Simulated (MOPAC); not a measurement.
# BP at PM7: moving one setting at a time

Which settings matter? One reference run, then one change at a time; some changes are unwise on purpose.

Method: PM7, atoms fixed, no spin polarisation, in MOPAC 23.2.5.

## (1) Starting point

The structure is cubic, space group F-43m (No. 216). The conventional cell has a = 4.537 Å, b = 4.537 Å, c = 4.537 Å, α = 90.00°, β = 90.00°, γ = 90.00°. B (site symmetry -43m) is surrounded by 4 P at 1.96 Å. P (site symmetry -43m) has 4 B at 1.96 Å as nearest neighbours.

Coordinates:

```
CELL_PARAMETERS angstrom
0.00000 2.26832 2.26832
2.26832 0.00000 2.26832
2.26832 2.26832 0.00000
ATOMIC_POSITIONS crystal
B 0.00000 0.00000 0.00000
P 0.25000 0.25000 0.25000
```

The structure type (zincblende) is imposed and need not be the compound's stable one.

## (2) The reference run

The gap of PM6 and PM7 is a difference of Hartree-Fock-like orbital energies, with no screening; it often comes out too large, and it hangs on the parameters.

run.mop reads:

```
PM7 1SCF GRADIENTS AUX(PRECISION=6) THREADS=1
crystal as a cluster of 2x2x2 conventional cells

B 6.804947 1 0.000000 1 -6.804947 1
P 7.939105 1 1.134158 1 -5.670789 1
B 2.268316 1 0.000000 1 -6.804947 1
P 3.402474 1 1.134158 1 -5.670789 1
B 4.536631 1 2.268316 1 -6.804947 1
P 5.670789 1 3.402474 1 -5.670789 1
B 6.804947 1 4.536631 1 -6.804947 1
P 7.939105 1 5.670789 1 -5.670789 1
B 4.536631 1 0.000000 1 -4.536631 1
P 5.670789 1 1.134158 1 -3.402474 1
B 6.804947 1 2.268316 1 -4.536631 1
P 7.939105 1 3.402474 1 -3.402474 1
B 6.804947 1 0.000000 1 -2.268316 1
P 7.939105 1 1.134158 1 -1.134158 1
B 0.000000 1 2.268316 1 -6.804947 1
P 1.134158 1 3.402474 1 -5.670789 1
B 2.268316 1 4.536631 1 -6.804947 1
P 3.402474 1 5.670789 1 -5.670789 1
B 4.536631 1 6.804947 1 -6.804947 1
P 5.670789 1 7.939105 1 -5.670789 1
B 0.000000 1 0.000000 1 -4.536631 1
P 1.134158 1 1.134158 1 -3.402474 1
B 2.268316 1 2.268316 1 -4.536631 1
P 3.402474 1 3.402474 1 -3.402474 1
B 4.536631 1 4.536631 1 -4.536631 1
P 5.670789 1 5.670789 1 -3.402474 1
B 6.804947 1 6.804947 1 -4.536631 1
P 7.939105 1 7.939105 1 -3.402474 1
B 2.268316 1 0.000000 1 -2.268316 1
P 3.402474 1 1.134158 1 -1.134158 1
B 4.536631 1 2.268316 1 -2.268316 1
P 5.670789 1 3.402474 1 -1.134158 1
B 6.804947 1 4.536631 1 -2.268316 1
P 7.939105 1 5.670789 1 -1.134158 1
B 4.536631 1 0.000000 1 0.000000 1
P 5.670789 1 1.134158 1 -7.939105 1
B 6.804947 1 2.268316 1 0.000000 1
P 7.939105 1 3.402474 1 -7.939105 1
B 0.000000 1 6.804947 1 -6.804947 1
P 1.134158 1 7.939105 1 -5.670789 1
B 0.000000 1 4.536631 1 -4.536631 1
P 1.134158 1 5.670789 1 -3.402474 1
B 2.268316 1 6.804947 1 -4.536631 1
P 3.402474 1 7.939105 1 -3.402474 1
B 0.000000 1 2.268316 1 -2.268316 1
P 1.134158 1 3.402474 1 -1.134158 1
B 2.268316 1 4.536631 1 -2.268316 1
P 3.402474 1 5.670789 1 -1.134158 1
B 4.536631 1 6.804947 1 -2.268316 1
P 5.670789 1 7.939105 1 -1.134158 1
B 0.000000 1 0.000000 1 0.000000 1
P 1.134158 1 1.134158 1 -7.939105 1
B 2.268316 1 2.268316 1 0.000000 1
P 3.402474 1 3.402474 1 -7.939105 1
B 4.536631 1 4.536631 1 0.000000 1
P 5.670789 1 5.670789 1 -7.939105 1
B 6.804947 1 6.804947 1 0.000000 1
P 7.939105 1 7.939105 1 -7.939105 1
B 0.000000 1 6.804947 1 -2.268316 1
P 1.134158 1 7.939105 1 -1.134158 1
B 0.000000 1 4.536631 1 0.000000 1
P 1.134158 1 5.670789 1 -7.939105 1
B 2.268316 1 6.804947 1 0.000000 1
P 3.402474 1 7.939105 1 -7.939105 1
Tv 9.073263 1 0.000000 1 0.000000 1
Tv 0.000000 1 0.000000 1 -9.073263 1
Tv 0.000000 1 9.073263 1 0.000000 1
```

Run with:

```
$ mopac run.mop
```

Output, shortened:

```text
[...]
           Empirical Formula: B32 P32  =    64 atoms
[...]
     SCF FIELD WAS ACHIEVED
[...]
                                                       MOPAC v23.2.5 Linux
          FINAL HEAT OF FORMATION =         75.67141 KCAL/MOL =     316.60916 KJ/MOL
          H.o.F. per unit cell    =          2.36473 KCAL, for 32 unit cells, unit cell = B1 P1
          GRADIENT NORM           =       1561.22258          =       195.15282 PER ATOM
          IONIZATION POTENTIAL    =          5.465953 EV
          HOMO LUMO ENERGIES (EV) =         -5.466  1.442
          NO. OF FILLED LEVELS    =        128
          MOLECULAR WEIGHT        =       1337.0803         POINT GROUP:  C3v
          VOLUME OF UNIT CELL     =        746.948 CUBIC ANGSTROMS
          DENSITY                 =          2.972 GRAMS/CC
                              A   =          9.073 ANGSTROMS
                              B   =          9.073 ANGSTROMS
                              C   =          9.073 ANGSTROMS
[...]
                             CARTESIAN COORDINATES
   1    B        6.804947000     0.000000000    -6.804947000
   2    P        7.939105000     1.134158000    -5.670789000
   3    B        2.268316000     0.000000000    -6.804947000
   4    P        3.402474000     1.134158000    -5.670789000
   5    B        4.536631000     2.268316000    -6.804947000
   6    P        5.670789000     3.402474000    -5.670789000
   7    B        6.804947000     4.536631000    -6.804947000
   8    P        7.939105000     5.670789000    -5.670789000
   9    B        4.536631000     0.000000000    -4.536631000
  10    P        5.670789000     1.134158000    -3.402474000
  11    B        6.804947000     2.268316000    -4.536631000
  12    P        7.939105000     3.402474000    -3.402474000
  13    B        6.804947000     0.000000000    -2.268316000
[...]
              NET ATOMIC CHARGES AND DIPOLE CONTRIBUTIONS
  ATOM NO.   TYPE          CHARGE      No. of ELECS.   s-Pop       p-Pop       d-Pop
    1          B           0.011496        2.9885     0.50217     2.48633
    2          P          -0.011606        5.0116     1.50646     3.28686     0.21828
    3          B           0.011512        2.9885     0.50218     2.48631
    4          P          -0.011443        5.0114     1.50647     3.28668     0.21829
    5          B           0.011535        2.9885     0.50215     2.48632
    6          P          -0.011371        5.0114     1.50648     3.28660     0.21829
    7          B           0.011515        2.9885     0.50215     2.48634
    8          P          -0.011534        5.0115     1.50647     3.28678     0.21829
    9          B           0.011536        2.9885     0.50215     2.48632
   10          P          -0.011443        5.0114     1.50647     3.28668     0.21829
   11          B           0.011535        2.9885     0.50215     2.48632
   12          P          -0.011446        5.0114     1.50647     3.28668     0.21829
[...]
 * JOB ENDED NORMALLY *
[...]
```

Wall time 12 s (1 thread of Arm Neoverse V2, shared host); peak memory 0.055 GiB.

Gap 6.91 eV. The 64 atoms of the cluster fold only a few k-points onto the zone centre, so gap and energy may not be converged in the cluster's size.

## (3) Change: method = PM3

run.mop: that of step 2 with these lines changed.

```diff
@@ -1,2 +1,2 @@
-PM7 1SCF GRADIENTS AUX(PRECISION=6) THREADS=1
+PM3 1SCF GRADIENTS AUX(PRECISION=6) THREADS=1
 crystal as a cluster of 2x2x2 conventional cells
```

Run with:

```
$ mopac run.mop
```

Output, shortened:

```text
[...]
           Empirical Formula: B32 P32  =    64 atoms
[...]
     SCF FIELD WAS ACHIEVED
[...]
                                                       MOPAC v23.2.5 Linux
          FINAL HEAT OF FORMATION =       -161.22949 KCAL/MOL =    -674.58417 KJ/MOL
          H.o.F. per unit cell    =         -5.03842 KCAL, for 32 unit cells, unit cell = B1 P1
          GRADIENT NORM           =        691.51971          =       86.43996 PER ATOM
          IONIZATION POTENTIAL    =         -3.836128 EV
          HOMO LUMO ENERGIES (EV) =          3.836 12.131
          NO. OF FILLED LEVELS    =        128
          MOLECULAR WEIGHT        =       1337.0803         POINT GROUP:  C3v
          VOLUME OF UNIT CELL     =        746.948 CUBIC ANGSTROMS
          DENSITY                 =          2.972 GRAMS/CC
                              A   =          9.073 ANGSTROMS
                              B   =          9.073 ANGSTROMS
                              C   =          9.073 ANGSTROMS
[...]
              NET ATOMIC CHARGES AND DIPOLE CONTRIBUTIONS
  ATOM NO.   TYPE          CHARGE      No. of ELECS.   s-Pop       p-Pop
    1          B          -1.622076        4.6221     0.83530     3.78677
    2          P           1.621955        3.3780     1.22831     2.14974
    3          B          -1.622121        4.6221     0.83527     3.78685
    4          P           1.622623        3.3774     1.22835     2.14902
    5          B          -1.622495        4.6225     0.83498     3.78751
    6          P           1.623025        3.3770     1.22830     2.14867
    7          B          -1.622512        4.6225     0.83498     3.78754
    8          P           1.622345        3.3777     1.22825     2.14940
    9          B          -1.622490        4.6225     0.83499     3.78750
   10          P           1.622623        3.3774     1.22835     2.14902
   11          B          -1.622495        4.6225     0.83498     3.78751
   12          P           1.622649        3.3774     1.22834     2.14901
[...]
 * JOB ENDED NORMALLY *
[...]
```

Wall time 8.1 s (1 thread of Arm Neoverse V2, shared host); peak memory 0.027 GiB.

Totals of another method or basis aren't compared here.

## (4) Change: method = AM1

run.mop: that of step 3 with these lines changed.

```diff
@@ -1,2 +1,2 @@
-PM3 1SCF GRADIENTS AUX(PRECISION=6) THREADS=1
+AM1 1SCF GRADIENTS AUX(PRECISION=6) THREADS=1
 crystal as a cluster of 2x2x2 conventional cells
```

Run with:

```
$ mopac run.mop
```

Output, shortened:

```text
[...]
           Empirical Formula: B32 P32  =    64 atoms
[...]
     SCF FIELD WAS ACHIEVED
[...]
                                                       MOPAC v23.2.5 Linux
          FINAL HEAT OF FORMATION =       1125.12936 KCAL/MOL =    4707.54124 KJ/MOL
          H.o.F. per unit cell    =         35.16029 KCAL, for 32 unit cells, unit cell = B1 P1
          GRADIENT NORM           =        562.06192          =       70.25774 PER ATOM
          IONIZATION POTENTIAL    =          8.624527 EV
          HOMO LUMO ENERGIES (EV) =         -8.625 -5.193
          NO. OF FILLED LEVELS    =        128
          MOLECULAR WEIGHT        =       1337.0803         POINT GROUP:  C3v
          VOLUME OF UNIT CELL     =        746.948 CUBIC ANGSTROMS
          DENSITY                 =          2.972 GRAMS/CC
                              A   =          9.073 ANGSTROMS
                              B   =          9.073 ANGSTROMS
                              C   =          9.073 ANGSTROMS
[...]
              NET ATOMIC CHARGES AND DIPOLE CONTRIBUTIONS
  ATOM NO.   TYPE          CHARGE      No. of ELECS.   s-Pop       p-Pop
    1          B           0.649283        2.3507     1.23556     1.11516
    2          P          -0.649305        5.6493     1.74094     3.90836
    3          B           0.649207        2.3508     1.23558     1.11521
    4          P          -0.648831        5.6488     1.74112     3.90771
    5          B           0.648847        2.3512     1.23609     1.11507
    6          P          -0.648427        5.6484     1.74125     3.90718
    7          B           0.648926        2.3511     1.23606     1.11501
    8          P          -0.649065        5.6491     1.74108     3.90799
    9          B           0.648874        2.3511     1.23607     1.11506
   10          P          -0.648831        5.6488     1.74112     3.90771
   11          B           0.648847        2.3512     1.23609     1.11507
   12          P          -0.648837        5.6488     1.74112     3.90771
[...]
 * JOB ENDED NORMALLY *
[...]
```

Run time: 3.6 s. Hardware: 1 thread of Arm Neoverse V2, shared host; peak memory 0.027 GiB.

Totals of another method or basis aren't compared here.

## (5) Change: method = MNDOD

run.mop: that of step 4 with these lines changed.

```diff
@@ -1,2 +1,2 @@
-AM1 1SCF GRADIENTS AUX(PRECISION=6) THREADS=1
+MNDOD 1SCF GRADIENTS AUX(PRECISION=6) THREADS=1
 crystal as a cluster of 2x2x2 conventional cells
```

Run with:

```
$ mopac run.mop
```

Output, shortened:

```text
[...]
           Empirical Formula: B32 P32  =    64 atoms
[...]
     SCF FIELD WAS ACHIEVED
[...]
                                                       MOPAC v23.2.5 Linux
          FINAL HEAT OF FORMATION =      -2834.91581 KCAL/MOL =  -11861.28775 KJ/MOL
          H.o.F. per unit cell    =        -88.59112 KCAL, for 32 unit cells, unit cell = B1 P1
          GRADIENT NORM           =        969.78660          =       121.22332 PER ATOM
          IONIZATION POTENTIAL    =         11.142327 EV
          HOMO LUMO ENERGIES (EV) =        -11.142 -3.331
          NO. OF FILLED LEVELS    =        128
          MOLECULAR WEIGHT        =       1337.0803         POINT GROUP:  C3v
          VOLUME OF UNIT CELL     =        746.948 CUBIC ANGSTROMS
          DENSITY                 =          2.973 GRAMS/CC
                              A   =          9.073 ANGSTROMS
                              B   =          9.073 ANGSTROMS
                              C   =          9.073 ANGSTROMS
[...]
              NET ATOMIC CHARGES AND DIPOLE CONTRIBUTIONS
  ATOM NO.   TYPE          CHARGE      No. of ELECS.   s-Pop       p-Pop       d-Pop
    1          B          -1.540379        4.5404     1.35928     3.18110
    2          P           1.540225        3.4598     1.01641     2.12070     0.32267
    3          B          -1.540383        4.5404     1.35929     3.18110
    4          P           1.540176        3.4598     1.01656     2.12055     0.32271
    5          B          -1.540025        4.5400     1.35933     3.18070
    6          P           1.540078        3.4599     1.01659     2.12058     0.32275
    7          B          -1.540035        4.5400     1.35932     3.18072
    8          P           1.540128        3.4599     1.01643     2.12073     0.32270
    9          B          -1.540034        4.5400     1.35932     3.18071
   10          P           1.540176        3.4598     1.01656     2.12055     0.32271
   11          B          -1.540025        4.5400     1.35933     3.18070
   12          P           1.540177        3.4598     1.01656     2.12056     0.32271
[...]
 * JOB ENDED NORMALLY *
[...]
```

Run time: 15 s. Hardware: 1 thread of Arm Neoverse V2, shared host; peak memory 0.055 GiB.

Totals of another method or basis aren't compared here.

## (6) Change: CUTOFP = 10

run.mop: that of step 5 with these lines changed.

```diff
@@ -1,2 +1,2 @@
-MNDOD 1SCF GRADIENTS AUX(PRECISION=6) THREADS=1
+PM7 1SCF CUTOFP=10 GRADIENTS AUX(PRECISION=6) THREADS=1
 crystal as a cluster of 2x2x2 conventional cells
```

Run with:

```
$ mopac run.mop
```

Output, shortened:

```text
[...]
           Empirical Formula: B32 P32  =    64 atoms
[...]
     SCF FIELD WAS ACHIEVED
[...]
                                                       MOPAC v23.2.5 Linux
          FINAL HEAT OF FORMATION =         75.64422 KCAL/MOL =     316.49540 KJ/MOL
          H.o.F. per unit cell    =          2.36388 KCAL, for 32 unit cells, unit cell = B1 P1
          GRADIENT NORM           =       1574.43044          =       196.80380 PER ATOM
          IONIZATION POTENTIAL    =          5.455381 EV
          HOMO LUMO ENERGIES (EV) =         -5.455  1.456
          NO. OF FILLED LEVELS    =        128
          MOLECULAR WEIGHT        =       1337.0803         POINT GROUP:  C3v
          VOLUME OF UNIT CELL     =        746.948 CUBIC ANGSTROMS
          DENSITY                 =          2.972 GRAMS/CC
                              A   =          9.073 ANGSTROMS
                              B   =          9.073 ANGSTROMS
                              C   =          9.073 ANGSTROMS
[...]
              NET ATOMIC CHARGES AND DIPOLE CONTRIBUTIONS
  ATOM NO.   TYPE          CHARGE      No. of ELECS.   s-Pop       p-Pop       d-Pop
    1          B           0.009301        2.9907     0.50227     2.48843
    2          P          -0.009372        5.0094     1.50638     3.28469     0.21830
    3          B           0.009307        2.9907     0.50227     2.48842
    4          P          -0.009250        5.0093     1.50639     3.28455     0.21830
    5          B           0.009312        2.9907     0.50224     2.48845
    6          P          -0.009193        5.0092     1.50640     3.28449     0.21830
    7          B           0.009300        2.9907     0.50224     2.48846
    8          P          -0.009315        5.0093     1.50639     3.28463     0.21830
    9          B           0.009312        2.9907     0.50224     2.48845
   10          P          -0.009250        5.0093     1.50639     3.28455     0.21830
   11          B           0.009312        2.9907     0.50224     2.48845
   12          P          -0.009254        5.0093     1.50639     3.28456     0.21830
[...]
 * JOB ENDED NORMALLY *
[...]
```

Wall time 5.7 s (1 thread of Arm Neoverse V2, shared host); peak memory 0.049 GiB.

Against the reference run the gap moves by 0.00 eV and the energy by 0.0 meV/atom.

## (7) Change: CHARGE = 2

run.mop: that of step 6 with these lines changed.

```diff
@@ -1,2 +1,2 @@
-PM7 1SCF CUTOFP=10 GRADIENTS AUX(PRECISION=6) THREADS=1
+PM7 1SCF CHARGE=2 GRADIENTS AUX(PRECISION=6) THREADS=1
 crystal as a cluster of 2x2x2 conventional cells
```

Run with:

```
$ mopac run.mop
```

Output:

```text
[... start of the log left out ...]
                              PM7 CALCULATION RESULTS

 *******************************************************************************
 *  PM7        - The PM7 Hamiltonian to be used
 *
 *
 *
 *                 CHARGE ON SYSTEM = +2
 *
 *
 *

          INFINITE SYSTEMS MUST HAVE A ZERO CHARGE ON THE UNIT CELL

          Unit cell has a charge. Correct fault and re-submit
 *
 *  Errors detected in keywords.  Job stopped here to avoid wasting time.
 *
 *******************************************************************************

 ******************************************************************************
 *                                                                            *
 *     Error and normal termination messages reported in this calculation     *
 *                                                                            *
 * Unit cell has a charge. Correct fault and re-submit                        *
 * JOB ENDED NORMALLY                                                         *
 *                                                                            *
 ******************************************************************************

 TOTAL JOB TIME:             0.00 SECONDS

 == MOPAC DONE ==
```

Run time: 0.04 s. Hardware: 1 thread of Arm Neoverse V2, shared host; peak memory 0.014 GiB.

The program refused the job: «Unit cell has a charge. Correct fault and re-submit».

## (8) Change: cluster = 1x1x1

run.mop reads:

```
PM7 1SCF GRADIENTS AUX(PRECISION=6) THREADS=1
crystal as a cluster of 1x1x1 conventional cells

B 2.268316 1 0.000000 1 -2.268316 1
P 3.402474 1 1.134158 1 -1.134158 1
B 0.000000 1 2.268316 1 -2.268316 1
P 1.134158 1 3.402474 1 -1.134158 1
B 0.000000 1 0.000000 1 0.000000 1
P 1.134158 1 1.134158 1 -3.402474 1
B 2.268316 1 2.268316 1 0.000000 1
P 3.402474 1 3.402474 1 -3.402474 1
Tv 4.536631 1 0.000000 1 0.000000 1
Tv 0.000000 1 0.000000 1 -4.536631 1
Tv 0.000000 1 4.536631 1 0.000000 1
```

Run with:

```
$ mopac run.mop
```

Output:

```text
[... start of the log left out ...]

     1         B          2.2683      0.0000     -2.2683
     2         P          3.4025      1.1342     -1.1342
     3         B          0.0000      2.2683     -2.2683
     4         P          1.1342      3.4025     -1.1342
     5         B          0.0000      0.0000      0.0000
     6         P          1.1342      1.1342     -3.4025
     7         B          2.2683      2.2683      0.0000
     8         P          3.4025      3.4025     -3.4025

 General Reference for PM7:
 "Optimization of Parameters for Semiempirical Methods VI: More Modifications to the
 NDDO Approximations and Re-optimization of Parameters", J. J. P. Stewart, J. Mol. Mod., 1:32, 19 (2013)

           Empirical Formula: B4 P4  =     8 atoms

          Excessive size of lattice vector summation
          To avoid this problem, pack atoms more tightly in the central unit cell (try MAKPOL)
          To over-ride this safety check, add keyword 'GEO-OK'

 ******************************************************************************
 *                                                                            *
 *     Error and normal termination messages reported in this calculation     *
 *                                                                            *
 * Excessive size of lattice vector summation                                 *
 * JOB ENDED NORMALLY                                                         *
 *                                                                            *
 ******************************************************************************

 TOTAL JOB TIME:             0.00 SECONDS

 == MOPAC DONE ==
```

Wall time 0.04 s (1 thread of Arm Neoverse V2, shared host); peak memory 0.015 GiB.

The program refused the job: «Excessive size of lattice vector summation».

## (9) What moved

| change | ends | gap (eV) | energy (meV/atom) | pressure (GPa) | time |
| --- | --- | --- | --- | --- | --- |
| none | converged | 6.91 | 0 | – | 12 s |
| method = PM3 | converged | +1.39 | – | – | 8.1 s |
| method = AM1 | converged | -3.48 | – | – | 3.6 s |
| method = MNDOD | converged | +0.90 | – | – | 15 s |
| CUTOFP = 10 | converged | 0.00 | 0.0 | – | 5.7 s |
| CHARGE = 2 | refused | – | – | – | 0.04 s |
| cluster = 1x1x1 | refused | – | – | – | 0.04 s |

The first row holds values, the others changes from it. Keys are the program's: temperature in eV (tblite) or K (CP2K), cutoffs in Ry, CUTOFP in Å. The numerical settings tried leave the energy within 0.5 meV/atom. 2 of the 6 changes gave no result. The changed runs test settings; they are no properties of the crystal.
